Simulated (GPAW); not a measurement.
Set up this calculation in GPAW 26.7.0, as an ASE script.

* Task: single point
* Functional: PBEsol
* Potentials or basis: PAW data sets generated in the run's folder for this functional
* Cutoff: 600 eV
* Basis: pw
* k mesh: 6 × 6 × 6
* Occupations: gaussian, width 0.05 eV
* Spin: collinear spin, ferromagnetic start
* Starting moments: [0.5, 0.0] μB
* Hubbard terms: Pt d U = 6 eV
* Maxiter: 150

PtS:

```xyz
2
Lattice="3.5288 0.0000 0.0000 -1.7644 3.0560 0.0000 0.0000 0.0000 3.4439" Properties=species:S:1:pos:R:3 pbc="T T T"
Pt    0.0000    0.0000    0.0000
S     1.7644    1.0187    1.7219
```

The cell comes from a database or a generator and needn't be the stable form of this composition.

These files were run (other wordings do the same):

run.py

```python
from ase import Atoms
from ase.dft.bandgap import bandgap
from ase.io import write
from ase.units import GPa
from gpaw import GPAW, PW, setup_paths

setup_paths.insert(0, '.')

atoms = Atoms(['Pt', 'S'],
              cell=[[3.52876128, 0.0, 0.0],
                    [-1.76438064, 3.05599692, 0.0],
                    [0.0, 0.0, 3.44389618]],
              scaled_positions=[[0.0, 0.0, 0.0],
                                [0.6666666667, 0.3333333333, 0.5]],
              pbc=True)
atoms.set_initial_magnetic_moments([0.5, 0.0])

calc = GPAW(mode=PW(600),
            xc='PBEsol',
            kpts={'size': (6, 6, 6), 'gamma': True},
            occupations={'name': 'methfessel-paxton', 'order': 0, 'width': 0.05},
            setups={'Pt': ':d,6.0'},
            nbands=22,
            convergence={'density': 1e-05, 'energy': 1e-05},
            maxiter=150,
            txt='gpaw.txt')
atoms.calc = calc
energy = atoms.get_potential_energy()
forces = atoms.get_forces()
stress = atoms.get_stress()
calc.write('gs.gpw')
write('result.traj', atoms)
print(f'Energy: {energy:.6f} eV')
print('Forces (eV/A):')
print(forces.round(4))
print('Stress (GPa):', (stress / GPa).round(3))
print('Moments:', calc.get_magnetic_moments().round(3))
print('Fermi level:', round(calc.get_fermi_level(), 4), 'eV')
print(f'Gap: {bandgap(calc)[0]:.4f} eV, direct: {bandgap(calc, direct=True)[0]:.4f} eV')
```

Potentials or basis: PAW data sets generated in the run's folder for this functional, pw.

The run is started by

```console
$ gpaw-setup -f PBEsol Pt S
$ OMP_NUM_THREADS=1 python run.py
```

Results of the run:

```
Pressure               : -17.7 GPa
Band gap on the k mesh : none (metal or under the smearing width)
Net moment             : 0.00 μB per cell
```

Run time: 20 s on 1 thread of AMD EPYC 9R45 96-Core Processor (Zen 5) (shared host), peak memory 0.2 GiB.
